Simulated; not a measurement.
## LiPb with and without relativity

```xyz
2
Lattice="2.5278 1.4594 2.0647 -2.5278 1.4594 2.0647 0.0000 -2.9188 2.0647" Properties=species:S:1:pos:R:3 pbc="T T T"
Li    0.0000    0.0000    3.0970
Pb    0.0000    0.0000    0.0000
```

The cell comes from a relaxation on PAW files under the same functional, begun from a database entry that needn't be the ground state.

All-electron LAPW under PBE, with a Γ-centred 12×12×12 k mesh, Fermi–Dirac smearing of 0.05 eV, no spin polarisation. The basis error target is 0.5 meV/atom. The same cell is solved at each level of relativity (Schrödinger's equation, the scalar-relativistic one, Dirac's), and each level may then relax the cell.

The elements are taken as Li bcc, Pb fcc, each relaxed on PAW files under the same functional and computed by the same method as the compound; zero-point and thermal terms are left out. Formation energies keep the scalar-relativistic cells of compound and elements, so at the other levels neither side is at rest.

```
                   level  P at the cell (GPa)  gap (eV)  ΔE(formation) at the fixed cells (eV/atom)  relaxed V (Å³/atom)
     scalar-relativistic                 0.00      0.00                                           ?                22.85
        non-relativistic                 0.56      0.00                                      -0.361                23.22
with spin–orbit coupling                -0.01      0.00                                      -0.289                    –
```

Give the missing entry: row "scalar-relativistic", column "ΔE(formation) at the fixed cells (eV/atom)".

-0.273.

Does scalar relativity shrink or swell this crystal?

It shrinks it by 1.6 % in volume against the non-relativistic cell.

How do the Löwdin populations move when relativity is switched off?

Pb 6s 1.78 → 1.61, Pb 6p 2.83 → 2.97 electrons an atom. The projections hold only the shells that the free atoms fill, so charge of other character is partly counted to these shells and partly left out.

Cost: 6 timed runs behind this (inputs of 2 atoms) needed 29 s to 4.7 min of wall time each (median 52 s), on one thread of Intel Xeon Platinum 8275CL (Skylake/Cascade Lake). Launch command: `dft run input.yaml --threads 1 --pin off --max-ram 2048MiB --backend cpu --events-out ev --progress --plain --runs-dir out`. The hosts were shared, and the program was a development build.
